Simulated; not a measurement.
SnS2 in the CdCl2 structure, relaxed with r2SCAN+rVV10 in a plane-wave code. It is trigonal, R-3m (No. 166); conventional cell a = 3.661 Å, c = 18.053 Å, 23.29 Å³ an atom. Around Sn lie 6 S at 2.57 Å; around S lie 3 Sn at 2.57 Å.

The axes x, y and z are those of this cell:
```xyz
3
Lattice="1.8307 1.0570 6.0176 -1.8307 1.0570 6.0176 0.0000 -2.1139 6.0176" Properties=species:S:1:pos:R:3 pbc="T T T"
Sn    0.0000    0.0000    0.0000
S     0.0000    0.0000    4.5554
S     0.0000    0.0000   13.4974
```

Unstrained: PBE gives an indirect gap of 1.108 eV, from Γ–S₀ (0.50 of the way from Γ) to F; the least direct gap is 1.298 eV at F. With r2SCAN the valence top lies at Γ–S₀ (0.45 of the way from Γ) and the conduction bottom at F, 1.401 eV higher; the smallest vertical gap, at F, is 1.601 eV. The HSE06 gap is indirect, 1.953 eV (Γ–S₀ (0.45 of the way from Γ) to F), below the direct gap of 2.181 eV at F. Meshes: PBE 8×8×8, r2SCAN 8×8×8, HSE06 6×6×6. Strains are changes of length per length. After each strain the atoms were relaxed again with r2SCAN+rVV10 in this cell and within any symmetry left, so distortions that break it or need a larger cell weren't tested; points keep the names that they have in the unstrained zone. The cell comes from a prototype generator: it can be a known phase or a hypothetical one. Spin polarisation is off.

**Question.** Estimate what isotropic +5.27 % on every length does to the gap.

**Answer.** r2SCAN: the gap goes from 1.401 to 1.466 eV (+0.065 eV); the edges go from Γ–S₀ (0.45) → F to Γ → F.

**Question.** Apply uniaxial +3.31 % along z, other directions held. How far does the gap move, against the unstrained cell?

**Answer.** r2SCAN: the gap goes from 1.401 to 1.564 eV (+0.163 eV).

The runs are scalar-relativistic, without spin-orbit coupling.

Where an edge lies off the special points, it is a point of the mesh or the k point where a search put PBE's edge or least direct gap, reused for the other functionals, whose own edges may lie a little apart.

Run times: 8 timed runs behind this (inputs of 3 atoms) took 3.5 s to 3.8 min of wall time each (median 8.6 s), on 2 to 4 threads of Arm Neoverse N1 or Arm Neoverse V1. Of these: PBE band structure, 3.5 s on 2 threads; r2SCAN single point (3 runs), 7 to 7.7 s each on 2 to 4 threads; r2SCAN+rVV10 relaxation, 53 s on 2 threads; HSE06 single point, 3.8 min on 2 threads. Launch command of the longest: `dft run input.yaml --threads 2 --pin off --max-ram 2211MiB --backend cpu --events-out ev --progress --plain --runs-dir out`. Each time covers all that its run computed. The hosts were shared with other jobs. The program was a development build.
